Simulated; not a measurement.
Formation energy of wurtzite-structured LuTe

Computed with an electronic-structure code (plane waves, PAW, 420 eV cutoff): PBE, scalar-relativistic, no spin polarisation, 8×8×6 k-mesh, Gaussian smearing of 0.05 eV; PAW files: the program's generated set soft_2.

This is a trial structure; measured cells of the compound in the Crystallography Open Database are in space group Fm-3m (rock salt).

Symmetry: P6_3mc, No. 186, hexagonal system. Conventional cell: a = 4.251 Å, b = 4.251 Å, c = 9.152 Å, α = 90.00°, β = 90.00°, γ = 120.00°. Around Lu (site symmetry 3m) lie 4 Te at 2.94 to 2.95 Å. Te (site symmetry 3m) has 4 Lu at 2.94 to 2.95 Å as nearest neighbours. (Neighbours are counted to 15 % beyond the shortest distance.)

The elements were computed in their standard states with the same datasets, cutoff and functional. Absolute energies hang on the potentials; compare differences alone.

Energy of the relaxed cell (4 atoms, smearing extrapolated to zero): -43427.384 eV. Elements, in eV/atom: Lu -14732.426, Te -6979.958.

Q: What is the formation energy?

A: [-43427.384 − (2 × -14732.426 + 2 × -6979.958)] / 4 = -0.65 eV/atom, or -63 kJ per mole of atoms.

The value is for 0 K, without zero-point energy. A negative value shows stability against the elements alone, not against other compounds or structures.

A formal count (Lu³⁺, Te²⁻) leaves 1 electron a formula unit beyond the anions' closed shells. It goes into the bands above the anion p states, which fits the metal found.

These numbers lack spin–orbit coupling.

The PBE single point behind this (4 atoms in its input) needed 1.8 min of wall time on 2 threads of Arm Neoverse V2, with a peak memory of 0.9 GiB. The command was `dft run input.yaml --threads 2 --pin off --max-ram 2662MiB --backend cpu --events-out ev --progress --plain --runs-dir out`. The host was shared, and the program was a development build.
